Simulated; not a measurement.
Theory: DFT PBE, scalar-relativistic, plane waves, PAW. Settings: cutoff 420 eV, Γ-centred meshes spaced at most about 0.3 Å⁻¹, and about 0.25 Å⁻¹ or finer for metals (2π included), Gaussian smearing. No spin polarisation.

These are static total energies at zero pressure.

Question: Which of these relaxed structures of Sr4NbO is the lowest in energy?
A. Space group P4/mmm (No. 123), tetragonal, a = 5.104 Å, c = 7.258 Å. Sr is surrounded by 2 O at 3.05 Å, 2 Nb at 3.22 Å, 1 Sr at 3.32 Å, 4 Sr at 3.61 Å and 1 Sr at 3.93 Å; around Nb lie 8 Sr at 3.22 Å; O is surrounded by 8 Sr at 3.05 Å.
B. Space group P4/mmm (No. 123), tetragonal, a = 3.388 Å, c = 15.447 Å. Around Sr on its first site lie 4 O at 2.85 Å, 1 Sr at 3.09 Å and 4 Sr at 3.39 Å; around Sr on its second site lie 4 Sr at 3.39 Å and 4 Nb at 3.46 Å; Nb has 4 Nb at 3.39 Å and 8 Sr at 3.46 Å; O has 8 Sr at 2.85 Å and 4 O at 3.39 Å.

Answer: B. The other, A, lies 0.38 eV/atom higher. Counting Nb or Sr atoms around O (for each partner element, those within 1.25 times its shortest distance or 1.15 times the sum of covalent radii, where it is the nearest in units of that sum or under 1.3): B has O 8; A has O 8. Both come from invented guesses.

A magnetic state wasn't ruled out in cells without spin, among them P4/mmm at 29.6 Å³/atom, P4/mmm at 31.5 Å³/atom. Cells relaxed within their symmetry can be saddle points. Some candidate types were left out of the draw beforehand, so a known form may be missing.
